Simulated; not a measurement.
input.yaml

```yaml
crystal:
  lattice:
    - [5.2718937582, 0.0, 0.0]
    - [-2.6359468791, 4.5655939207, 0.0]
    - [0.0, 0.0, 8.629785632]
  atoms:
    - { symbol: Cs, position: [0.3333333333, 0.6666666667, 0.25] }
    - { symbol: Cs, position: [0.6666666667, 0.3333333333, 0.75] }
hamiltonian:
  xc: lda
  pseudopotentials:
    kind: paw
    paw:
      Cs: "pseudopotentials/Cs.paw"
basis:
  ecutwfc: 420
  fft_grid_basis: typed
kpoints:
  mp_grid: { grid: [8, 8, 5], shift: [0, 0, 0] }
magnetization:
  spin_polarized: false
scf:
  occupations: { method: fermi_dirac, width: 0.1 }
  lower_state_search: "off"
output:
  stress: true
  write_density: true
  write_potential: true
  elf: true
  volumetric_format: npy
```

Output

```
Warning: the record states the generating functional pbe (its physics header spells it `PBE`), which answers neither for hamiltonian.xc's functional nor for the lda family's — results may be inconsistent (PPs are generated against a specific XC)
Engine: dft, aarch64-unknown-linux-gnu
Pseudopotentials: kind: paw
Pseudopotential: Cs, paw, valence charge 9, recommended cutoff 420 eV (normal) 
Functional definition: SPW92
  exchange = slater_x
  correlation = pw_c
Crystal: 2 atoms, lattice volume = 207.713 Å³
Basis set: ecut = 420 eV, 4043 PW (Γ)
Bands: 13, of which v1, the nominal top of the filled ones, is band 9 counted from 1 (8 counted from 0)
Symmetry: 24 space group operations
Space group: P63/mmc (ITA 194), of the structure as read, at distance tolerance 5.9e-5 Å
k-points: 30 of 320
Non-local potential: Cs, projectors of the file, l = 0: 3, l = 1: 2, l = 2: 2, l = 3: 2
PAW form: soft (Blöchl's): semilocal exchange-correlation on the pseudo side does not see the compensation charge
PAW frozen core: Cs, regenerated for the run's functional, and the local potential with it (the file was generated under x = pbe(κ = 0.804, μ = 0.2195149727645171), c = pbe(β = 0.06672455060314922))
PAW one-centre angular grid: Cs, 194 points (default); XC on 64 Gauss nodes
Initial density: superposition of atomic densities (neutral atoms: chi_scale 0, normalization atom), corrected by the library's trained network
Initial wavefunctions: pseudopotential atomic-orbital guess
Functional: x = slater, c = lda
SCF iter   1: F=—  HF=-11009.766849 eV  |F-HF|=—  |Δ(HF+E_count)|=         —  Δρ=1.91e-3  dr2=4.45e-3  ethr=1.77e-3  ⟨swp⟩=6.6  Hψ=2585  notcnv=0
SCF iter   2: F=—  HF=-11009.765158 eV  |F-HF|=—  |Δ(HF+E_count)|=   1.69e-3  Δρ=1.05e-3  dr2=1.35e-3  ethr=2.47e-5  ⟨swp⟩=2.0  Hψ=883  notcnv=0
SCF iter   3: F=—  HF=-11009.765188 eV  |F-HF|=—  |Δ(HF+E_count)|=   3.02e-5  Δρ=1.55e-4  dr2=7.45e-5  ethr=7.49e-6  ⟨swp⟩=2.2  Hψ=663  notcnv=0
SCF iter   4: F=—  HF=-11009.765250 eV  |F-HF|=—  |Δ(HF+E_count)|=   6.16e-5  Δρ=5.52e-5  dr2=1.33e-5  ethr=4.14e-7  ⟨swp⟩=2.3  Hψ=522  notcnv=0
SCF iter   5: F=—  HF=-11009.765257 eV  |F-HF|=—  |Δ(HF+E_count)|=   7.06e-6  Δρ=2.04e-5  dr2=2.20e-6  ethr=7.41e-8  ⟨swp⟩=1.9  Hψ=427  notcnv=0
SCF iter   6: F=-11009.765257 eV  HF=-11009.765257 eV  |F-HF|=2.02e-8  |Δ(HF+E_count)|=   3.58e-7  Δρ=4.12e-6  dr2=7.32e-8  ethr=5.56e-10  ⟨swp⟩=8.1  Hψ=3283  notcnv=0
SCF 1 converged in 6 iterations: F = -11009.765257 eV  dr2 = 7.32e-8
SCF converged after 6 iterations
Free energy (F): -11009.765257 eV
Harris-Foulkes:  -11009.765257 eV  (|F-HF|=2.02e-8)
Internal energy: -11009.680559 eV  (E = F + TS)
E sigma→0 (E₀):  -11009.722908 eV
Entropy (-TS):   -0.084698 eV (-42.349 meV/atom)
Fermi energy:    2.433786 eV
--- Per-component energies (eV) ---
  E_band       = -179.224016
  E_kinetic    = 282.203385
  E_local      = -754.327708  (includes V_loc(G=0)·N_el)
  E_nonlocal   = 65.477689
  E_hartree    = 261.678790
  E_xc         = -342.586393
  E_vxc        = -249.269059  (∫ρ·V_xc dr)
  E_paw        = -9806.004903  (= ΣΔE_a)
  E_vpaw       = -46.661432  (= ΣTr[D̂ρ^β])
  E_aug_tail   = -0.000002  (compensation charges beyond the density's cutoff)
  E_ewald      = -716.662528
  E_core_change = 0.541113  (= ΣΔE_core)
  E_smearing   = -0.084698  (= −TS)
  E_closure    = -0.000000  (closes the sum)
  Σ components = -11009.765257   (vs F -11009.765257, Δ=0.00e0)
--- Stress (GPa, compression-positive) ---
       -0.150396       0.000000       0.000000
        0.000000      -0.150396       0.000000
        0.000000       0.000000      -0.185240
  P = ⅓ Tr σ = -0.1620 GPa (-1.620 kbar)
--- Band table (eV; the first three rows and the last of 30) ---
  k-point 0: bands = ["-21.3891", "-21.3793", "-8.2321", "-8.0626", "-8.0626", "-8.0365", "-8.0365", "-8.0364", "0.6503", "2.3399", "3.3760", "4.8489", "4.8489"]
  k-point 1: bands = ["-21.3881", "-21.3802", "-8.2143", "-8.0602", "-8.0602", "-8.0560", "-8.0390", "-8.0390", "0.7671", "2.0811", "3.5433", "4.6907", "4.8181"]
  k-point 2: bands = ["-21.3857", "-21.3827", "-8.1667", "-8.1063", "-8.0536", "-8.0536", "-8.0456", "-8.0456", "1.0971", "1.5772", "3.8877", "4.3046", "4.8186"]
  k-point 29: bands = ["-21.3770", "-21.3766", "-8.2014", "-8.1953", "-8.1503", "-8.1347", "-8.0790", "-8.0725", "2.9637", "3.0413", "3.4093", "3.5703", "3.6071"]
```

Timing: the run behind this (2 atoms in its input) took 3.5 s of wall time on 2 threads of Arm Neoverse V1. The host was shared, so the time is rough. The program was a development build.
